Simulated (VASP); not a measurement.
# Tl (Pm-3m) in VASP: notebook

Runs on Tl. Level: PBE. Tasks: density of states, electric field gradients.

Program: VASP 6.6.1. These are calculated values, not measurements. Logs are shortened: lines on timing, memory, paths and dates and some standing lists are left out, and cuts for length are marked.

**1. Starting point**

Symmetry: Pm-3m, No. 221, cubic system. Conventional cell: a = 3.251 Å, b = 3.251 Å, c = 3.251 Å, α = 90.00°, β = 90.00°, γ = 90.00°. Tl (site symmetry m-3m) is surrounded by 6 Tl at 3.25 Å.

This isn't the form of Tl at room conditions, which is hcp.

**2. Density of states, PBE**

Input file POSCAR:

```
Tl
1.0
    3.2510082846      0.0000000000      0.0000000000
    0.0000000000      3.2510082846      0.0000000000
    0.0000000000      0.0000000000      3.2510082846
Tl
1
Direct
    0.0000000000      0.0000000000      0.0000000000
```

Input file INCAR.step1:

```
PREC     = Accurate       # precision mode
ENCUT    = 520            # plane-wave cutoff, eV
EDIFF    = 1E-7           # SCF threshold, eV
ISMEAR   = -1             # smearing method
SIGMA    = 0.08           # smearing width, eV
LREAL    = False          # projectors in reciprocal space
LASPH    = True           # aspherical terms in the spheres
NELM     = 100            # most SCF steps
ALGO     = Fast           # electronic algorithm
ISIF     = 2              # what is computed and relaxed
LWAVE    = False          # write WAVECAR
LCHARG   = True           # write CHGCAR
GGA      = PE             # functional
NBANDS   = 12             # bands
```

Input file KPOINTS.step1:

```
Automatic mesh
0
Gamma
  13 13 13
```

Input file INCAR.step2:

```
PREC     = Accurate       # precision mode
ENCUT    = 520            # plane-wave cutoff, eV
EDIFF    = 1E-7           # SCF threshold, eV
ISMEAR   = -5             # smearing method
SIGMA    = 0.08           # smearing width, eV
LREAL    = False          # projectors in reciprocal space
LASPH    = True           # aspherical terms in the spheres
NELM     = 100            # most SCF steps
ALGO     = Fast           # electronic algorithm
ISIF     = 2              # what is computed and relaxed
LWAVE    = False          # write WAVECAR
LCHARG   = False          # write CHGCAR
GGA      = PE             # functional
LORBIT   = 11             # projections on sites
NEDOS    = 2001           # points of the DOS
ICHARG   = 11             # starting density
```

Input file KPOINTS.step2:

```
Automatic mesh
0
Gamma
  20 20 20
```

Potentials or basis: VASP PAW PBE potentials, release 64 (Tl_d).

Started as:

```console
$ cat potpaw_PBE.64/Tl_d/POTCAR > POTCAR
$ cp INCAR.step1 INCAR
$ cp KPOINTS.step1 KPOINTS
$ mpirun -np 1 vasp_std > vasp.out
$ cp INCAR.step2 INCAR
$ cp KPOINTS.step2 KPOINTS
$ mpirun -np 1 vasp_std > vasp.out
```

OUTCAR:

```text
PREC = Accurate
   ENCUT = 520
   EDIFF = 1E-7
   ISMEAR = -5
   LREAL = False
   LASPH = True
   NELM = 100
   ISIF = 2
   GGA = PE
   LORBIT = 11
   ICHARG = 11

 ion  position               nearest neighbor table
   1  0.000  0.000  0.000-

  LATTYP: Found a simple cubic cell.
 ALAT       =     3.2510082846

  Lattice vectors:

 A1 = (   3.2510082846,   0.0000000000,   0.0000000000)
 A2 = (   0.0000000000,   3.2510082846,   0.0000000000)
 A3 = (   0.0000000000,   0.0000000000,   3.2510082846)

Analysis of symmetry for initial positions (statically):
=====================================================================
 Subroutine PRICEL returns:
 Original cell was already a primitive cell.

 Routine SETGRP: Setting up the symmetry group for a
 simple cubic supercell.

 Subroutine GETGRP returns: Found 48 space group operations
 (whereof 48 operations were pure point group operations)
 out of a pool of 48 trial point group operations.

The static configuration has the point symmetry O_h .

Analysis of symmetry for dynamics (positions and initial velocities):
=====================================================================
 Subroutine PRICEL returns:
 Original cell was already a primitive cell.

 Routine SETGRP: Setting up the symmetry group for a
 simple cubic supercell.

 Subroutine GETGRP returns: Found 48 space group operations
 (whereof 48 operations were pure point group operations)
 out of a pool of 48 trial point group operations.

The dynamic configuration has the point symmetry O_h .

 Subroutine INISYM returns: Found 48 space group operations
 (whereof 48 operations are pure point group operations),
 and found     1 'primitive' translations

----------------------------------------------------------------------------------------

                                     Primitive cell

  volume of cell :      34.3601

  direct lattice vectors                    reciprocal lattice vectors
     3.251008285  0.000000000  0.000000000     0.307596878  0.000000000  0.000000000
     0.000000000  3.251008285  0.000000000     0.000000000  0.307596878  0.000000000
     0.000000000  0.000000000  3.251008285     0.000000000  0.000000000  0.307596878

  length of vectors
     3.251008285  3.251008285  3.251008285     0.307596878  0.307596878  0.307596878

  position of ions in fractional coordinates (direct lattice)
     0.000000000  0.000000000  0.000000000

  ion indices of the primitive-cell ions
   primitive index   ion index
                 1           1

----------------------------------------------------------------------------------------

 KPOINTS: Automatic mesh

Automatic generation of k-mesh.
 Grid dimensions read from file:
 generate k-points for:   20   20   20

 Generating k-lattice:

  Cartesian coordinates                     Fractional coordinates (reciprocal lattice)
     0.015379844  0.000000000  0.000000000     0.050000000  0.000000000  0.000000000
     0.000000000  0.015379844  0.000000000     0.000000000  0.050000000  0.000000000
     0.000000000  0.000000000  0.015379844     0.000000000  0.000000000  0.050000000

  Length of vectors
     0.015379844  0.015379844  0.015379844

  Shift w.r.t. Gamma in fractional coordinates (k-lattice)
     0.000000000  0.000000000  0.000000000

 TETIRR: Found   3982 inequivalent tetrahedra from    48000

 Subroutine IBZKPT returns following result:
 ===========================================

 Found    286 irreducible k-points:

 Following reciprocal coordinates:
            Coordinates               Weight
  0.000000  0.000000  0.000000      1.000000
  0.050000  0.000000  0.000000      6.000000
  0.100000  0.000000  0.000000      6.000000
  0.150000  0.000000  0.000000      6.000000
  0.200000  0.000000  0.000000      6.000000
  0.250000  0.000000  0.000000      6.000000
[... 16 lines left out ...]
  0.150000  0.100000  0.000000     24.000000
  0.200000  0.100000  0.000000     24.000000
 [... further k-points ...]
   k-points           NKPTS =    286   k-points in BZ     NKDIM =    286   number of bands    NBANDS=     10
   number of dos      NEDOS =   2001   number of ions     NIONS =      1
   total plane-waves  NPLWV =  13824
   dimension x,y,z NGX =    24 NGY =   24 NGZ =   24
   dimension x,y,z NGXF=    48 NGYF=   48 NGZF=   48
   ions per type =               1
   NGX,Y,Z   is equivalent  to a cutoff of  12.27, 12.27, 12.27 a.u.
   NGXF,Y,Z  is equivalent  to a cutoff of  24.55, 24.55, 24.55 a.u.
 SYSTEM =  unknown system
   PREC   = accura    normal or accurate (medium, high low for compatibility)
   ISTART =      0    job   : 0-new  1-cont  2-samecut
   ICHARG =     11    charge: 1-file 2-atom 10-const
   ISPIN  =      1    spin polarized calculation?
   LNONCOLLINEAR =      F non collinear calculations
   LSORBIT =      F    spin-orbit coupling
   LASPH  =      T    aspherical Exc in radial PAW
   ENCUT  =  520.0 eV  38.22 Ry    6.18 a.u.   6.04  6.04  6.04*2*pi/ulx,y,z
   NELM   =    100;   NELMIN=  2; NELMDL=  0     # of ELM steps
   EDIFF  = 0.1E-06   stopping-criterion for ELM
   LREAL  =      F    real-space projection
   EDIFFG = 0.1E-05   stopping-criterion for IOM
   NSW    =      0    number of steps for IOM
   IBRION =     -1    ionic relax: 0-MD 1-quasi-New 2-CG
   NFREE  =      0    steps in history (QN), initial steepest desc. (CG)
   ISIF   =      2    stress and relaxation
   ISYM   =      2    0-nonsym 1-usesym 2-fastsym
   POTIM  = 0.5000    time-step for ionic-motion
   TEBEG  =    0.0;   TEEND  =   0.0 temperature during run
   PSTRESS=    0.0 pullay stress
   NELECT =      13.0000    total number of electrons
   NUPDOWN=      -1.0000    fix difference up-down
   EMIN   =  10.00;   EMAX   =-10.00  energy-range for DOS
   EFERMI =   0.00;   METHOD = LEGACY
   ISMEAR =    -5;   SIGMA  =   0.08  broadening in eV -4-tet -1-fermi 0-gaus
   EFERMI_NEDOS =   21; number of points for ismear=-14 and -15
   IALGO  =     68    algorithm
   IMIX   =      4    mixing-type and parameters
     AMIX     =   0.40;   BMIX     =  1.00
     AMIX_MAG =   1.60;   BMIX_MAG =  1.00
  volume/ion in A,a.u.               =      34.36       231.87
  Fermi-wavevector in a.u.,A,eV,Ry     =   1.184053  2.237536 19.075122  1.401982
  Thomas-Fermi vector in A             =   2.320275
   LORBIT       =     11    0 simple, 1 ext, 2 COOP (PROOUT), +10 PAW based schemes
   GGA     = PE    functional components
   LHFCALC =     F    Hartree Fock is set to
   AEXX    =    0.0000 exact exchange contribution
   IVDW    =     0    specifies the selected vdW correction
   LEPSILON=     F    determine dielectric tensor
   LRPA    =     F    only Hartree local field effects (RPA)
 non-spin polarized calculation
 RMM-DIIS sequential band-by-band and
 Fermi weights with tetrahedron method with Bloechl corrections
  energy-cutoff  :      520.00
  volume of cell :       34.36
 maximum number of plane-waves:       952

 number of electron      12.9999998 magnetization

 Free energy of the ion-electron system (eV)
  ---------------------------------------------------
  ext. energy  EPLUGINS =         0.00000000
  ---------------------------------------------------
  free energy    TOTEN  =        -2.09101258 eV

  energy without entropy =       -2.09101258  energy(sigma->0) =       -2.09101258

 E-fermi :   4.9512     XC(G=0):  -9.2183

 val. band max:        4.9783502389   @ k =   0.4000   0.4000   0.0500
 cond. band min:       4.8595779398   @ k =   0.5000   0.5000   0.1500
 fundamental gap:     -0.1187722991
 Fermi energy:         4.9511627756

 k-point     1 :       0.0000    0.0000    0.0000
  band No.  band energies     occupation
      1      -7.2092      2.00000
      2      -7.2092      2.00000
      3      -6.3431      2.00000
      4      -6.3431      2.00000
      5      -6.3431      2.00000
      6      -4.3836      2.00000
      7      11.3465      0.00000
      8      11.3465      0.00000
      9      11.3465      0.00000
     10      13.9808      0.00000

 k-point     2 :       0.0500    0.0000    0.0000
  band No.  band energies     occupation
      1      -7.2079      2.00000
      2      -7.1948      2.00000
      3      -6.3493      2.00000
      4      -6.3493      2.00000
      5      -6.3425      2.00000
      6      -4.3469      2.00000
      7      10.8096      0.00000
      8      11.3916      0.00000
      9      11.3916      0.00000
     10      14.2331      0.00000

 k-point     3 :       0.1000    0.0000    0.0000
  band No.  band energies     occupation
      1      -7.2038      2.00000
      2      -7.1535      2.00000
      3      -6.3672      2.00000
      4      -6.3672      2.00000
      5      -6.3410      2.00000
      6      -4.2358      2.00000
      7       9.7173      0.00000
      8      11.5251      0.00000
      9      11.5251      0.00000
     10      14.5287      0.00000

 k-point     4 :       0.1500    0.0000    0.0000
  band No.  band energies     occupation
      1      -7.1975      2.00000
      2      -7.0909      2.00000
      3      -6.3951      2.00000
      4      -6.3951      2.00000
      5      -6.3386      2.00000
      6      -4.0483      2.00000
      7       8.4968      0.00000
      8      11.7418      0.00000
      9      11.7418      0.00000
     10      14.7301      0.00000
[... 222 lines left out ...]
 k-point    22 :       0.1000    0.1000    0.0000
  band No.  band energies     occupation
      1      -7.1741      2.00000
      2      -7.1202      2.00000
      3      -6.3933      2.00000
      4      -6.3666      2.00000
      5      -6.3635      2.00000
      6      -4.0890      2.00000
      7       9.7455      0.00000
      8      10.0347      0.00000
      9      11.7046      0.00000
     10      15.1120      0.00000

 k-point    23 :       0.1500    0.1000    0.0000
  band No.  band energies     occupation
      1      -7.1612      2.00000
      2      -7.0621      2.00000
      3      -6.4232      2.00000
      4      -6.3929      2.00000
      5      -6.3624      2.00000
      6      -3.9028      2.00000
      7       8.6500      0.00000
      8      10.1059      0.00000
      9      11.9225      0.00000
     10      15.2856      0.00000

 k-point    24 :       0.2000    0.1000    0.0000
  band No.  band energies     occupation
      1      -7.1510      2.00000
      2      -6.9856      2.00000
      3      -6.4603      2.00000
      4      -6.4275      2.00000
      5      -6.3594      2.00000
      6      -3.6388      2.00000
      7       7.4283      0.00000
      8      10.3684      0.00000
      9      12.2149      0.00000
     10      15.4499      0.00000

 [... further k-points ...]

------------------------ aborting loop because EDIFF is reached ----------------------------------------

  FORCE on cell =-STRESS in cart. coord.  units (eV):
  Direction    XX          YY          ZZ          XY          YZ          ZX
  --------------------------------------------------------------------------------------
  -------------------------------------------------------------------------------------
  Total       -0.0323870     -0.0323870     -0.0323870      0.0000000      0.0000000      0.0000000
  in kB       -1.5101765     -1.5101765     -1.5101765      0.0000000      0.0000000      0.0000000
  external PRESSURE =      -1.5101765 kB  Pullay stress =       0.0000000 kB

 VOLUME and BASIS-vectors are now :
 -----------------------------------------------------------------------------
  energy-cutoff  :      520.00
  volume of cell :       34.36
      direct lattice vectors                 reciprocal lattice vectors
     3.251008285  0.000000000  0.000000000     0.307596878  0.000000000  0.000000000
     0.000000000  3.251008285  0.000000000     0.000000000  0.307596878  0.000000000
     0.000000000  0.000000000  3.251008285     0.000000000  0.000000000  0.307596878

 POSITION                                       TOTAL-FORCE (eV/Angst)
 -----------------------------------------------------------------------------------
      0.00000      0.00000      0.00000         0.000000      0.000000      0.000000
 -----------------------------------------------------------------------------------
    total drift:                               -0.000000     -0.000000      0.000000

  FREE ENERGIE OF THE ION-ELECTRON SYSTEM (eV)
  ---------------------------------------------------
  free  energy   TOTEN  =        -2.0910125808 eV

  energy  without entropy=       -2.0910125808  energy(sigma->0) =       -2.09101258

 total charge

# of ion       s       p       d       tot
------------------------------------------
    1        1.175   0.386   9.635  11.196
```

It took 33 s on 1 thread of Intel Xeon Platinum 8488C (Sapphire Rapids), shared host; peak memory 0.21 GiB.

What came out:

- Valence electrons inside the program's atomic spheres: Tl 11.20

Levels at points of the mesh, in eV from the Fermi level:
| k point | band 4 | band 5 | band 6 | band 7 | band 8 | band 9 |
| --- | --- | --- | --- | --- | --- | --- |
| (0.00, 0.00, 0.00) | -11.29 | -11.29 | -9.33 | 6.40 | 6.40 | 6.40 |
| (0.50, 0.00, 0.00) | -11.54 | -11.27 | -6.45 | -2.79 | 8.96 | 8.96 |
| (0.50, 0.50, 0.00) | -11.51 | -11.03 | -3.86 | -0.46 | -0.46 | 4.47 |
| (0.50, 0.50, 0.50) | -11.01 | -11.01 | -1.22 | 1.82 | 1.82 | 1.82 |

States per cell in windows of 1 eV (zero at the Fermi level; states under -8 eV left out):
```csv
from (eV),total,Tl1_p,Tl1_s,Tl1_d
-8.0,0.32,0.01,0.16,0.01
-7.0,0.50,0.02,0.27,0.02
-6.0,0.42,0.02,0.24,0.01
-5.0,0.33,0.01,0.20,0.01
-4.0,0.16,0.01,0.10,0.00
-3.0,0.15,0.03,0.04,0.00
-2.0,0.33,0.10,0.02,0.01
-1.0,0.58,0.19,0.02,0.01
0.0,0.64,0.22,0.03,0.02
1.0,0.64,0.22,0.04,0.02
2.0,0.54,0.18,0.05,0.02
3.0,0.51,0.17,0.05,0.02
4.0,0.55,0.17,0.04,0.03
5.0,0.67,0.17,0.03,0.05
6.0,0.87,0.23,0.02,0.06
7.0,0.74,0.23,0.02,0.05
```

Caveat: tetrahedron occupations give inexact forces and stress in metals.

[end of part 1 of 2]
